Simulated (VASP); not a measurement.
# Si15Ge (F-43m) in VASP: further runs

The runs below take Si15Ge through relaxation of cell and atoms, with PBEsol.

Everything below comes from runs of VASP 6.6.1. Logs are shortened: lines on timing, memory, paths and dates and some standing lists are left out, and cuts for length are marked.

### Step 1. The structure

The structure is cubic, space group F-43m (No. 216). The conventional cell has a = 10.883 Å, b = 10.883 Å, c = 10.883 Å, α = 90.00°, β = 90.00°, γ = 90.00°. Ge (site symmetry -43m) is surrounded by 4 Si at 2.36 Å. Around Si (site symmetry 2mm) lie 4 Si at 2.36 Å. Si (site symmetry -43m) is surrounded by 4 Si at 2.36 Å. Si (site symmetry 3m) is surrounded by 1 Ge at 2.36 Å and 3 Si at 2.36 Å. Around Si (site symmetry 3m) lie 4 Si at 2.36 Å.

The cell was built by a generator and needn't be a form met in nature.

### Step 2. Relaxation of cell and atoms, PBEsol

Input file INCAR:

```
PREC     = Accurate       # precision mode
ENCUT    = 600            # plane-wave cutoff, eV
EDIFF    = 1E-6           # SCF threshold, eV
ISMEAR   = 0              # smearing method
SIGMA    = 0.03           # smearing width, eV
LREAL    = F              # projectors in reciprocal space
LASPH    = T              # aspherical terms in the spheres
NELM     = 80             # most SCF steps
ALGO     = Normal         # electronic algorithm
ISIF     = 3              # what is computed and relaxed
LWAVE    = F              # write WAVECAR
LCHARG   = F              # write CHGCAR
GGA      = PS             # functional
IBRION   = 2              # ionic algorithm
NSW      = 90             # ionic steps
EDIFFG   = -0.01          # ionic threshold
KPAR     = 4
```

Input file KPOINTS:

```
Automatic mesh
0
Gamma
  6 6 6
```

Input file POSCAR:

```
Si15Ge
1.0
    0.0000000000      5.4415387500      5.4415387500
    5.4415387500      0.0000000000      5.4415387500
    5.4415387500      5.4415387500      0.0000000000
Ge Si
1 15
Direct
    0.3750000000      0.3750000000      0.3750000000
    0.3750000000      0.3750000000      0.8750000000
    0.3750000000      0.8750000000      0.3750000000
    0.3750000000      0.8750000000      0.8750000000
    0.8750000000      0.3750000000      0.3750000000
    0.8750000000      0.3750000000      0.8750000000
    0.8750000000      0.8750000000      0.3750000000
    0.8750000000      0.8750000000      0.8750000000
    0.2500000000      0.2500000000      0.2500000000
    0.2500000000      0.2500000000      0.7500000000
    0.2500000000      0.7500000000      0.2500000000
    0.2500000000      0.7500000000      0.7500000000
    0.7500000000      0.2500000000      0.2500000000
    0.7500000000      0.2500000000      0.7500000000
    0.7500000000      0.7500000000      0.2500000000
    0.7500000000      0.7500000000      0.7500000000
```

Potentials or basis: VASP PAW PBE potentials, release 64 (Ge_d, Si).

Started as:

```
cat potpaw_PBE.64/Ge_d/POTCAR potpaw_PBE.64/Si/POTCAR > POTCAR
mpirun -np 4 vasp_std > vasp.out
```

OUTCAR:

```text
PREC = Accurate
   ENCUT = 600
   EDIFF = 1E-6
   ISMEAR = 0
   LREAL = F
   LASPH = T
   NELM = 80
   ISIF = 3
   GGA = PS
   IBRION = 2
   NSW = 90
   EDIFFG = -0.01

 ion  position               nearest neighbor table
   1  0.375  0.375  0.375-   9 2.36  10 2.36  11 2.36  13 2.36
   2  0.375  0.375  0.875-  10 2.36   9 2.36  12 2.36  14 2.36
   3  0.375  0.875  0.375-  11 2.36   9 2.36  12 2.36  15 2.36
   4  0.375  0.875  0.875-  12 2.36  11 2.36  10 2.36  16 2.36
   5  0.875  0.375  0.375-  13 2.36   9 2.36  14 2.36  15 2.36
   6  0.875  0.375  0.875-  14 2.36  13 2.36  10 2.36  16 2.36
[... 8 lines left out ...]
  15  0.750  0.750  0.250-   7 2.36   5 2.36   3 2.36   8 2.36
  16  0.750  0.750  0.750-   8 2.36   6 2.36   7 2.36   4 2.36

  LATTYP: Found a face centered cubic cell.
 ALAT       =    10.8830775000

  Lattice vectors:

 A1 = (   0.0000000000,   5.4415387500,   5.4415387500)
 A2 = (   5.4415387500,   0.0000000000,   5.4415387500)
 A3 = (   5.4415387500,   5.4415387500,   0.0000000000)

Analysis of symmetry for initial positions (statically):
=====================================================================
 Subroutine PRICEL returns:
 Original cell was already a primitive cell.

 Routine SETGRP: Setting up the symmetry group for a
 face centered cubic supercell.

 Subroutine GETGRP returns: Found 24 space group operations
 (whereof  6 operations were pure point group operations)
 out of a pool of 48 trial point group operations.

The static configuration has the point symmetry C_3v.
 The point group associated with its full space group is T_d .

Analysis of symmetry for dynamics (positions and initial velocities):
=====================================================================
 Subroutine PRICEL returns:
 Original cell was already a primitive cell.

 Routine SETGRP: Setting up the symmetry group for a
 face centered cubic supercell.

 Subroutine GETGRP returns: Found 24 space group operations
 (whereof  6 operations were pure point group operations)
 out of a pool of 48 trial point group operations.

The dynamic configuration has the point symmetry C_3v.
 The point group associated with its full space group is T_d .

 Subroutine INISYM returns: Found 24 space group operations
 (whereof  6 operations are pure point group operations),
 and found     1 'primitive' translations

----------------------------------------------------------------------------------------

                                     Primitive cell

  volume of cell :     322.2517

[... 99 lines left out ...]
   ISTART =      0    job   : 0-new  1-cont  2-samecut
   ICHARG =      2    charge: 1-file 2-atom 10-const
   ISPIN  =      1    spin polarized calculation?
   LNONCOLLINEAR =      F non collinear calculations
   LSORBIT =      F    spin-orbit coupling
   LASPH  =      T    aspherical Exc in radial PAW
   ENCUT  =  600.0 eV  44.10 Ry    6.64 a.u.  15.37 15.37 15.37*2*pi/ulx,y,z
   NELM   =     80;   NELMIN=  2; NELMDL= -5     # of ELM steps
   EDIFF  = 0.1E-05   stopping-criterion for ELM
   LREAL  =      F    real-space projection
   EDIFFG = -.1E-01   stopping-criterion for IOM
   NSW    =     90    number of steps for IOM
   IBRION =      2    ionic relax: 0-MD 1-quasi-New 2-CG
   NFREE  =      1    steps in history (QN), initial steepest desc. (CG)
   ISIF   =      3    stress and relaxation
   ISYM   =      2    0-nonsym 1-usesym 2-fastsym
   POTIM  = 0.5000    time-step for ionic-motion
   TEBEG  =    0.0;   TEEND  =   0.0 temperature during run
   PSTRESS=    0.0 pullay stress
   NELECT =      74.0000    total number of electrons
   NUPDOWN=      -1.0000    fix difference up-down
   EMIN   =  10.00;   EMAX   =-10.00  energy-range for DOS
   EFERMI =   0.00;   METHOD = LEGACY
   ISMEAR =     0;   SIGMA  =   0.03  broadening in eV -4-tet -1-fermi 0-gaus
   EFERMI_NEDOS =   21; number of points for ismear=-14 and -15
   IALGO  =     38    algorithm
   IMIX   =      4    mixing-type and parameters
     AMIX     =   0.40;   BMIX     =  1.00
     AMIX_MAG =   1.60;   BMIX_MAG =  1.00
  volume/ion in A,a.u.               =      20.14       135.92
  Fermi-wavevector in a.u.,A,eV,Ry     =   1.002506  1.894462 13.674106  1.005018
  Thomas-Fermi vector in A             =   2.134998
   LORBIT       =      0    0 simple, 1 ext, 2 COOP (PROOUT), +10 PAW based schemes
   GGA     = PS    functional components
   LHFCALC =     F    Hartree Fock is set to
   AEXX    =    0.0000 exact exchange contribution
   IVDW    =     0    specifies the selected vdW correction
   LEPSILON=     F    determine dielectric tensor
   LRPA    =     F    only Hartree local field effects (RPA)
 conjugate gradient relaxation of ions
 non-spin polarized calculation
 Gauss-broadening in eV      SIGMA  =   0.03
  energy-cutoff  :      600.00
  volume of cell :      322.25
 maximum number of plane-waves:     10849
 NGX is ok and might be reduce to    64
   NGX = 31   NGY = 31   NGZ = 31

--------------------------------------- Ionic step        1  -------------------------------------------

 number of electron      74.0000006 magnetization

 Free energy of the ion-electron system (eV)
  ---------------------------------------------------
  ext. energy  EPLUGINS =         0.00000000
  ---------------------------------------------------
  free energy    TOTEN  =       -91.07628405 eV

  energy without entropy =      -91.07628405  energy(sigma->0) =      -91.07628405

------------------------ aborting loop because EDIFF is reached ----------------------------------------

  FORCE on cell =-STRESS in cart. coord.  units (eV):
  Direction    XX          YY          ZZ          XY          YZ          ZX
  --------------------------------------------------------------------------------------
  -------------------------------------------------------------------------------------
  Total        0.7051350      0.7051350      0.7051350     -0.0000000      0.0000000      0.0000000
  in kB        3.5058043      3.5058043      3.5058043     -0.0000000      0.0000000      0.0000000
  external PRESSURE =       3.5058043 kB  Pullay stress =       0.0000000 kB
[... 237 lines left out ...]
--------------------------------------- Ionic step        6  -------------------------------------------

 number of electron      74.0000007 magnetization

 Free energy of the ion-electron system (eV)
  ---------------------------------------------------
  ext. energy  EPLUGINS =         0.00000000
  ---------------------------------------------------
  free energy    TOTEN  =       -91.09781204 eV

  energy without entropy =      -91.09781204  energy(sigma->0) =      -91.09781204

 E-fermi :   5.9016     XC(G=0):  -9.5896

 val. band max:        5.7100052160   @ k =   0.0000   0.0000   0.0000
 cond. band min:       6.1160143267   @ k =   0.0000   0.0000   0.0000
 fundamental gap:      0.4060091108
 Fermi energy:         5.9016476712

 k-point     1 :       0.0000    0.0000    0.0000
  band No.  band energies     occupation
      1     -18.3652      2.00000
      2     -18.3652      2.00000
      3     -18.3652      2.00000
      4     -18.3383      2.00000
      5     -18.3383      2.00000
      6      -6.3337      2.00000
[... 816 lines left out ...]
  FREE ENERGIE OF THE ION-ELECTRON SYSTEM (eV)
  ---------------------------------------------------
  free  energy   TOTEN  =       -91.0978120450 eV

  energy  without entropy=      -91.0978120450  energy(sigma->0) =      -91.09781204

 reached required accuracy - stopping structural energy minimisation
```

OSZICAR:

```text
N       E                     dE             d eps       ncg     rms          rms(c)
DAV:   1     0.415667312773E+03    0.41567E+03   -0.31654E+04  1800   0.191E+03
DAV:   2    -0.256250883050E+02   -0.44129E+03   -0.42146E+03  1630   0.439E+02
DAV:   3    -0.895169742974E+02   -0.63892E+02   -0.61782E+02  1764   0.114E+02
[... 42 lines left out ...]
DAV:   6    -0.910977710917E+02    0.93696E-06   -0.63707E-07   952   0.562E-03
   5 F= -.91097771E+02 E0= -.91097771E+02  d E =-.141016E-02
       N       E                     dE             d eps       ncg     rms          rms(c)
DAV:   1    -0.910978101348E+02   -0.38106E-04   -0.54644E-04  1714   0.887E-02    0.147E-02
DAV:   2    -0.910978123450E+02   -0.22101E-05   -0.43161E-05  1880   0.266E-02    0.467E-03
DAV:   3    -0.910978120450E+02    0.29998E-06   -0.25744E-06  1406   0.738E-03
   6 F= -.91097812E+02 E0= -.91097812E+02  d E =-.409532E-04
```

CONTCAR:

```text
Si15Ge
   1.00000000000000
    -0.0000000000000000    5.4481298671734493    5.4481298671734493
     5.4481298671734493    0.0000000000000000    5.4481298671734493
     5.4481298671734493    5.4481298671734493    0.0000000000000000
  Ge              Si
     1    15
Direct
     0.3750000000000000    0.3750000000000000    0.3750000000000000
     0.3749854273839462    0.3749854273839462    0.8750145726160539
     0.3749854273839462    0.8750145726160539    0.3749854273839462
     0.3749854273839462    0.8750145726160539    0.8750145726160539
     0.8750145726160539    0.3749854273839462    0.3749854273839462
     0.8750145726160539    0.3749854273839462    0.8750145726160539
[... 8 lines left out ...]
     0.7500446306992500    0.7500446306992500    0.2498661079022501
     0.7500446306992500    0.7500446306992500    0.7500446306992500

  0.00000000E+00  0.00000000E+00  0.00000000E+00
  0.00000000E+00  0.00000000E+00  0.00000000E+00
  0.00000000E+00  0.00000000E+00  0.00000000E+00
  0.00000000E+00  0.00000000E+00  0.00000000E+00
  0.00000000E+00  0.00000000E+00  0.00000000E+00
  0.00000000E+00  0.00000000E+00  0.00000000E+00
[... 8 lines left out ...]
  0.00000000E+00  0.00000000E+00  0.00000000E+00
  0.00000000E+00  0.00000000E+00  0.00000000E+00
```

Wall time 4.9 min (4 MPI ranks of Intel Xeon 6975P-C (Granite Rapids), shared host); peak memory 0.76 GiB.

What came out:

* Free energy: -91.0978 eV
* Relaxed volume: 20.21 Å³/atom
* Relaxed cell: a = 7.705 Å, b = 7.705 Å, c = 7.705 Å, α = 60.00°, β = 60.00°, γ = 60.00°
* Space group after relaxing (to 0.05 Å): F-43m (No. 216)
* Energy gained by relaxing: 1.3 meV/atom
* Ionic steps: 6
* Pressure after relaxing: 0.0 GPa
* Band gap on the k mesh: 0.41 eV, direct

Step by step:
| step | energy change (eV) | largest force (eV/Å) | pressure (GPa) | volume (Å³) |
| --- | --- | --- | --- | --- |
| 1 | 0.0000 | 0.4104 | 0.35 | 322.25 |
| 2 | -0.0199 | 0.0809 | -0.24 | 324.31 |
| 3 | -0.0201 | 0.0484 | -0.31 | 324.52 |
| 4 | -0.0212 | 0.0254 | 0.17 | 322.91 |
| 5 | -0.0215 | 0.0132 | 0.00 | 323.42 |
| 6 | -0.0215 | 0.0041 | 0.00 | 323.42 |

Final structure:
```
CELL_PARAMETERS angstrom
0.00000 5.44813 5.44813
5.44813 0.00000 5.44813
5.44813 5.44813 0.00000
ATOMIC_POSITIONS crystal
Ge 0.37500 0.37500 0.37500
Si 0.37499 0.37499 0.87501
Si 0.37499 0.87501 0.37499
Si 0.37499 0.87501 0.87501
Si 0.87501 0.37499 0.37499
Si 0.87501 0.37499 0.87501
Si 0.87501 0.87501 0.37499
Si 0.87500 0.87500 0.87500
Si 0.24867 0.24867 0.24867
Si 0.24867 0.24867 0.75398
Si 0.24867 0.75398 0.24867
Si 0.24987 0.75004 0.75004
Si 0.75398 0.24867 0.24867
Si 0.75004 0.24987 0.75004
Si 0.75004 0.75004 0.24987
Si 0.75004 0.75004 0.75004
```

Caveat: the PAW data sets were made with another functional, which shifts forces and pressure a little. A k mesh can miss the band edges.

### Step 3. Relaxation of cell and atoms, PBEsol

This run uses another cell than the first one, of 20.21 Å³/atom, 1.004 times its volume.

INCAR, as its differences from that of step 2:

```diff
@@ -2,3 +2,3 @@
 ENCUT    = 600            # plane-wave cutoff, eV
-EDIFF    = 1E-6           # SCF threshold, eV
+EDIFF    = 1E-7           # SCF threshold, eV
 ISMEAR   = 0              # smearing method
@@ -15,3 +15,3 @@
 NSW      = 90             # ionic steps
-EDIFFG   = -0.01          # ionic threshold
+EDIFFG   = -0.005         # ionic threshold
 KPAR     = 4
```

KPOINTS is that of step 2.

Input file POSCAR:

```
Si15Ge                                  
1.0
   -0.0000000000      5.4481298672      5.4481298672
    5.4481298672      0.0000000000      5.4481298672
    5.4481298672      5.4481298672      0.0000000000
  Ge              Si            
     1    15
Direct
     0.3750000000000000    0.3750000000000000    0.3750000000000000
     0.3749854273839462    0.3749854273839462    0.8750145726160539
     0.3749854273839462    0.8750145726160539    0.3749854273839462
     0.3749854273839462    0.8750145726160539    0.8750145726160539
     0.8750145726160539    0.3749854273839462    0.3749854273839462
     0.8750145726160539    0.3749854273839462    0.8750145726160539
     0.8750145726160539    0.8750145726160539    0.3749854273839462
     0.8750000000000000    0.8750000000000000    0.8750000000000000
     0.2486740920224705    0.2486740920224705    0.2486740920224705
     0.2486740920224705    0.2486740920224705    0.7539777239325883
     0.2486740920224705    0.7539777239325883    0.2486740920224705
     0.2498661079022501    0.7500446306992500    0.7500446306992500
     0.7539777239325883    0.2486740920224705    0.2486740920224705
     0.7500446306992500    0.2498661079022501    0.7500446306992500
     0.7500446306992500    0.7500446306992500    0.2498661079022501
     0.7500446306992500    0.7500446306992500    0.7500446306992500
```

Potentials or basis: VASP PAW PBE potentials, release 64 (Ge_d, Si).

Started as:

```
cat potpaw_PBE.64/Ge_d/POTCAR potpaw_PBE.64/Si/POTCAR > POTCAR
mpirun -np 4 vasp_std > vasp.out
```

Wall time 94 s (4 MPI ranks of Intel Xeon 6975P-C (Granite Rapids), shared host); peak memory 0.67 GiB.

It converged, with:

```yaml
Free_energy: -91.0979 eV
Pressure_after_relaxing: 0.0 GPa
Largest_force_after_relaxing: 0.004 eV/Å
Band_gap_on_the_k_mesh: 0.41 eV, direct
```

Forces on the atoms (eV/Å):
```
Ge   0.000  0.000  0.000
Si   0.000  0.000  0.004
Si   0.000  0.004  0.000
Si  -0.004  0.000  0.000
Si   0.004  0.000  0.000
Si   0.000 -0.004  0.000
Si   0.000  0.000 -0.004
Si   0.000  0.000  0.000
Si   0.000  0.000  0.000
Si   0.000  0.000  0.000
Si   0.000  0.000  0.000
Si   0.002 -0.002 -0.002
Si   0.000  0.000  0.000
Si  -0.002  0.002 -0.002
Si  -0.002 -0.002  0.002
Si   0.002  0.002  0.002
```

Final structure:
```
Ge Si
1.0
     0.00000    5.44813    5.44813
     5.44813    0.00000    5.44813
     5.44813    5.44813    0.00000
Ge Si
1 15
Direct
  0.37500 0.37500 0.37500
  0.37499 0.37499 0.87501
  0.37499 0.87501 0.37499
  0.37499 0.87501 0.87501
  0.87501 0.37499 0.37499
  0.87501 0.37499 0.87501
  0.87501 0.87501 0.37499
  0.87500 0.87500 0.87500
  0.24867 0.24867 0.24867
  0.24867 0.24867 0.75398
  0.24867 0.75398 0.24867
  0.24987 0.75004 0.75004
  0.75398 0.24867 0.24867
  0.75004 0.24987 0.75004
  0.75004 0.75004 0.24987
  0.75004 0.75004 0.75004
```

Levels at points of the mesh, in eV from the valence-band top:
```
           k point  band 34  band 35  band 36  band 37  band 38  band 39  band 40  band 41
(0.00, 0.00, 0.00)    -1.16     0.00     0.00     0.00     0.41     0.62     0.62     0.62
(0.50, 0.00, 0.00)    -0.81    -0.81    -0.73    -0.73     1.32     1.36     1.37     1.37
(0.50, 0.50, 0.00)    -1.41    -1.35    -1.31    -1.31     0.98     1.06     2.30     2.30
```

Caveat: the relaxation stopped at its first step, so nothing moved; the PAW data sets were made with another functional, which shifts forces and pressure a little. A k mesh can miss the band edges.
